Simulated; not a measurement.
Steps from a short run of molecular dynamics on a 2×2×1 supercell (16 atoms) of Ga₂SbP (ordering on wurtzite), relaxed with r2SCAN; forces from PBE, 3×3×2 mesh, Fermi-Dirac smearing of 0.020 eV, constant energy and volume (NVE), started at 200 K. Spin polarisation is off, nuclei are classical, and the run is far too short for thermal averages. The structure comes from a prototype and may be hypothetical.

Cell vectors in Å:
```
 8.1710  0.0000  0.0000
-4.0855  7.0763  0.0000
 0.0000  0.0000  6.7573
```

**Question.** At 18 fs positions (Å), velocities (Å/fs) and forces (eV/Å) are
```
P   2.0772  1.1370  0.0198    0.0012 -0.0015  0.0011   -0.3476  0.4183 -0.1757
Sb  0.0037  2.3623  3.3734    0.0001  0.0001  0.0006   -0.2436 -0.1136 -0.0849
Ga  2.0366  1.1316  4.3817   -0.0003 -0.0022  0.0002    0.0210  0.4950  0.3608
Ga -0.0362  2.3593  0.7052   -0.0016  0.0002 -0.0002    0.4372  0.1605 -0.0504
P  -0.0396  4.7571 -0.0221   -0.0013  0.0016  0.0001    0.4629 -0.2709  0.4467
Sb -2.0401  5.9254  3.3176    0.0002  0.0013 -0.0024    0.1094 -0.5110  0.1032
Ga -0.0134  4.7210  4.4024   -0.0008  0.0002  0.0008   -0.1111 -0.0197 -0.2260
Ga -2.0593  5.8832  0.7101   -0.0006 -0.0006  0.0001    0.3871  0.2313 -0.0877
P   6.1689  1.1841 -0.0295    0.0014  0.0001 -0.0003   -0.4217 -0.0782  0.4563
Sb  4.0728  2.3816  3.3803   -0.0007  0.0010  0.0008   -0.0040 -0.4982 -0.4559
Ga  6.0934  1.1468  4.3936   -0.0017 -0.0017  0.0003    0.2735  0.1815 -0.2817
Ga  4.0794  2.3975  0.6727   -0.0001  0.0019 -0.0017    0.2587 -0.2493  0.2195
P   4.1491  4.7531  0.0216    0.0023  0.0015  0.0007   -0.6199 -0.2500 -0.4429
Sb  2.0535  5.8668  3.3760    0.0005 -0.0016  0.0007   -0.1405  0.1218 -0.1291
Ga  4.1073  4.7001  4.3586    0.0013 -0.0007 -0.0009    0.1499  0.3627  0.5417
Ga  2.0823  5.9059  0.7288    0.0020  0.0005  0.0010   -0.2114  0.0198 -0.1937
```
Where are the atoms one step (3 fs) later, and what forces do they feel?

**Answer.**
```
P   2.0803  1.1331  0.0229   -0.3759  0.4582 -0.2060
Sb  0.0039  2.3627  3.3753   -0.2701 -0.1355 -0.0806
Ga  2.0356  1.1252  4.3825    0.0224  0.5687  0.3877
Ga -0.0408  2.3599  0.7047    0.4863  0.1786 -0.0356
P  -0.0427  4.7616 -0.0211    0.5047 -0.2979  0.4523
Sb -2.0394  5.9292  3.3104    0.1185 -0.5772  0.1503
Ga -0.0160  4.7214  4.4047   -0.1174 -0.0188 -0.2457
Ga -2.0608  5.8817  0.7103    0.4325  0.2609 -0.1027
P   6.1726  1.1844 -0.0297   -0.4646 -0.0853  0.4593
Sb  4.0707  2.3846  3.3826   -0.0068 -0.5667 -0.4940
Ga  6.0885  1.1419  4.3942    0.3053  0.2102 -0.3042
Ga  4.0793  2.4032  0.6676    0.2754 -0.2846  0.2590
P   4.1552  4.7572  0.0230   -0.6807 -0.2763 -0.4902
Sb  2.0551  5.8621  3.3781   -0.1563  0.1297 -0.1282
Ga  4.1115  4.6984  4.3563    0.1653  0.4144  0.5783
Ga  2.0882  5.9075  0.7317   -0.2387  0.0216 -0.2000
```
The temperature goes from 117.6 to 99.7 K.

**Question.** At 24 fs the positions in Å are
```
P    2.082   1.130   0.026
Sb   0.004   2.363   3.377
Ga   2.035   1.119   4.384
Ga  -0.045   2.361   0.704
P   -0.044   4.765  -0.019
Sb  -2.039   5.933   3.303
Ga  -0.019   4.722   4.407
Ga  -2.062   5.880   0.710
P    6.175   1.184  -0.029
Sb   4.069   2.387   3.385
Ga   6.084   1.137   4.395
Ga   4.080   2.408   0.663
P    4.159   4.761   0.023
Sb   2.056   5.857   3.380
Ga   4.116   4.697   4.355
Ga   2.094   5.909   0.734
```
What are the forces, and how far does the free energy (smearing included) lie above that of step 0, with the atoms on their sites?

**Answer.** 14.0 meV an atom; forces in eV/Å:
```
P   -0.395   0.486  -0.227
Sb  -0.292  -0.156  -0.077
Ga   0.022   0.633   0.405
Ga   0.526   0.192  -0.019
P    0.533  -0.317   0.441
Sb   0.125  -0.631   0.201
Ga  -0.120  -0.018  -0.253
Ga   0.464   0.284  -0.125
P   -0.496  -0.088   0.445
Sb  -0.009  -0.624  -0.526
Ga   0.332   0.236  -0.313
Ga   0.283  -0.318   0.295
P   -0.717  -0.292  -0.518
Sb  -0.168   0.135  -0.127
Ga   0.175   0.456   0.600
Ga  -0.264   0.022  -0.201
```

**Question.** At 48 fs positions (Å), velocities (Å/fs) and forces (eV/Å) are
```
P   2.0599  1.1574  0.0244   -0.0021  0.0026 -0.0006   -0.2154  0.2787 -0.0359
Sb -0.0045  2.3603  3.3894   -0.0007 -0.0003  0.0004   -0.3028 -0.2487 -0.0774
Ga  2.0278  1.1058  4.4117   -0.0003  0.0007  0.0016   -0.0245  0.7052  0.1519
Ga -0.0520  2.3757  0.7003    0.0006  0.0009  0.0000    0.4244  0.0703  0.0997
P  -0.0058  4.7636  0.0323    0.0032 -0.0011  0.0026    0.2670 -0.1740 -0.0645
Sb -2.0296  5.9426  3.2556    0.0005 -0.0002 -0.0015    0.0883 -0.5262  0.6504
Ga -0.0453  4.7245  4.4138   -0.0012  0.0000  0.0001    0.0082 -0.0584  0.0117
Ga -2.0492  5.8839  0.7012    0.0011  0.0006 -0.0010    0.2527  0.2241 -0.5037
P   6.1440  1.1780  0.0138   -0.0028 -0.0003  0.0023   -0.2644  0.0674 -0.0587
Sb  4.0514  2.3898  3.3857   -0.0007 -0.0005 -0.0005    0.0103 -0.5621 -0.5363
Ga  6.0641  1.1129  4.3849   -0.0002 -0.0005 -0.0007    0.3638  0.3136 -0.0493
Ga  4.0924  2.4340  0.6412    0.0008  0.0003 -0.0002    0.0464 -0.4487  0.4477
P   4.1272  4.7608 -0.0233   -0.0029 -0.0006 -0.0030   -0.1493 -0.0684 -0.0201
Sb  2.0634  5.8234  3.3936    0.0001 -0.0013  0.0004   -0.1391  0.1226 -0.1349
Ga  4.1578  4.7086  4.3665    0.0019  0.0012  0.0012    0.0472  0.3305  0.2067
Ga  2.1243  5.9223  0.7478    0.0007  0.0005  0.0003   -0.4128 -0.0261 -0.0872
```
Where are the atoms one step (3 fs) later, and what forces do they feel?

**Answer.**
```
P   2.0533  1.1657  0.0226   -0.1586  0.2129  0.0202
Sb -0.0065  2.3592  3.3908   -0.2873 -0.2462 -0.0825
Ga  2.0270  1.1083  4.4167   -0.0328  0.6627  0.0810
Ga -0.0500  2.3783  0.7002    0.3648  0.0336  0.1104
P   0.0042  4.7601  0.0401    0.1853 -0.1245 -0.1404
Sb -2.0281  5.9419  3.2513    0.0774 -0.4576  0.6926
Ga -0.0489  4.7246  4.4141    0.0404 -0.0687  0.0576
Ga -2.0456  5.8858  0.6979    0.2016  0.2007 -0.5468
P   6.1352  1.1772  0.0206   -0.1825  0.0946 -0.1327
Sb  4.0492  2.3881  3.3841    0.0207 -0.5008 -0.5093
Ga  6.0637  1.1116  4.3829    0.3434  0.3050 -0.0027
Ga  4.0948  2.4347  0.6408   -0.0109 -0.4387  0.4479
P   4.1182  4.7588 -0.0322   -0.0285 -0.0267  0.1064
Sb  2.0637  5.8196  3.3949   -0.1253  0.1195 -0.1359
Ga  4.1636  4.7125  4.3702    0.0115  0.2669  0.1017
Ga  2.1260  5.9240  0.7488   -0.4191 -0.0328 -0.0675
```
The temperature goes from 103.1 to 109.6 K.

**Question.** At 60 fs the positions in Å are
```
P    2.031   1.193   0.018
Sb  -0.014   2.355   3.394
Ga   2.024   1.120   4.432
Ga  -0.042   2.386   0.701
P    0.036   4.748   0.061
Sb  -2.023   5.938   3.242
Ga  -0.059   4.724   4.416
Ga  -2.034   5.893   0.684
P    6.107   1.177   0.038
Sb   4.043   2.381   3.377
Ga   6.065   1.110   4.377
Ga   4.102   2.434   0.643
P    4.092   4.753  -0.056
Sb   2.064   5.809   3.398
Ga   4.181   4.726   4.381
Ga   2.128   5.929   0.751
```
What are the forces, and how far does the free energy (smearing included) lie above that of step 0, with the atoms on their sites?

**Answer.** 10.5 meV an atom; forces in eV/Å:
```
P    0.037   0.001   0.182
Sb  -0.226  -0.215  -0.106
Ga  -0.054   0.496  -0.139
Ga   0.153  -0.074   0.142
P   -0.077   0.036  -0.330
Sb   0.049  -0.221   0.763
Ga   0.146  -0.103   0.170
Ga   0.070   0.134  -0.610
P    0.091   0.148  -0.322
Sb   0.064  -0.292  -0.399
Ga   0.252   0.255   0.118
Ga  -0.193  -0.367   0.424
P    0.289   0.068   0.474
Sb  -0.084   0.118  -0.134
Ga  -0.103   0.055  -0.215
Ga  -0.412  -0.040  -0.018
```

**Question.** At 78 fs the positions in Å are
```
P    1.995   1.244   0.025
Sb  -0.032   2.343   3.399
Ga   2.016   1.159   4.456
Ga  -0.023   2.399   0.707
P    0.088   4.731   0.074
Sb  -2.013   5.927   3.236
Ga  -0.074   4.720   4.425
Ga  -2.008   5.911   0.636
P    6.063   1.187   0.046
Sb   4.032   2.362   3.356
Ga   6.075   1.114   4.370
Ga   4.108   2.421   0.661
P    4.065   4.746  -0.063
Sb   2.064   5.789   3.402
Ga   4.211   4.751   4.395
Ga   2.119   5.937   0.756
```
What are the forces, and how far does the free energy (smearing included) lie above that of step 0, with the atoms on their sites?

**Answer.** 13.1 meV an atom; forces in eV/Å:
```
P    0.401  -0.338   0.249
Sb  -0.073  -0.050  -0.166
Ga  -0.064   0.099  -0.416
Ga  -0.264  -0.171   0.203
P   -0.469   0.250  -0.448
Sb   0.060   0.247   0.627
Ga   0.317  -0.162   0.190
Ga  -0.078   0.034  -0.362
P    0.531   0.093  -0.452
Sb   0.194   0.084  -0.076
Ga  -0.026   0.060   0.202
Ga  -0.442  -0.125   0.296
P    0.567   0.121   0.675
Sb  -0.042   0.179  -0.086
Ga  -0.329  -0.336  -0.459
Ga  -0.281   0.016   0.025
```

**Question.** At 84 fs the positions in Å are
```
P    1.991   1.255   0.033
Sb  -0.039   2.338   3.400
Ga   2.013   1.174   4.460
Ga  -0.018   2.401   0.711
P    0.097   4.730   0.069
Sb  -2.009   5.925   3.238
Ga  -0.076   4.717   4.431
Ga  -2.000   5.918   0.616
P    6.058   1.193   0.038
Sb   4.029   2.356   3.348
Ga   6.078   1.116   4.369
Ga   4.105   2.415   0.671
P    4.068   4.747  -0.050
Sb   2.064   5.784   3.403
Ga   4.219   4.757   4.395
Ga   2.112   5.939   0.757
```
What are the forces, and how far does the free energy (smearing included) lie above that of step 0, with the atoms on their sites?

**Answer.** 12.7 meV an atom; forces in eV/Å:
```
P    0.457  -0.386   0.169
Sb  -0.026   0.025  -0.184
Ga  -0.054  -0.028  -0.423
Ga  -0.352  -0.161   0.206
P   -0.510   0.253  -0.391
Sb   0.085   0.369   0.524
Ga   0.339  -0.169   0.122
Ga  -0.101   0.007  -0.192
P    0.577   0.054  -0.393
Sb   0.242   0.170   0.051
Ga  -0.124  -0.022   0.176
Ga  -0.433  -0.057   0.225
P    0.544   0.115   0.527
Sb  -0.045   0.217  -0.061
Ga  -0.390  -0.433  -0.370
Ga  -0.211   0.044   0.016
```

Where bands overlap the cell is a metal at that level, and these k meshes limit energies, forces and stress. Overlaps of a few tenths of an eV in semilocal functionals can be an artefact that a hybrid or GW lifts.

Timing: the PBE dynamics run behind this (16 atoms in its input) needed 7 min of wall time on 4 threads of Arm Neoverse N1, with a peak memory of 1.6 GiB. The command was `dft run input.yaml --threads 4 --pin off --max-ram 3686MiB --backend cpu --events-out ev --progress --plain --runs-dir out`. The host was shared, so the time is rough. The program was a development build.
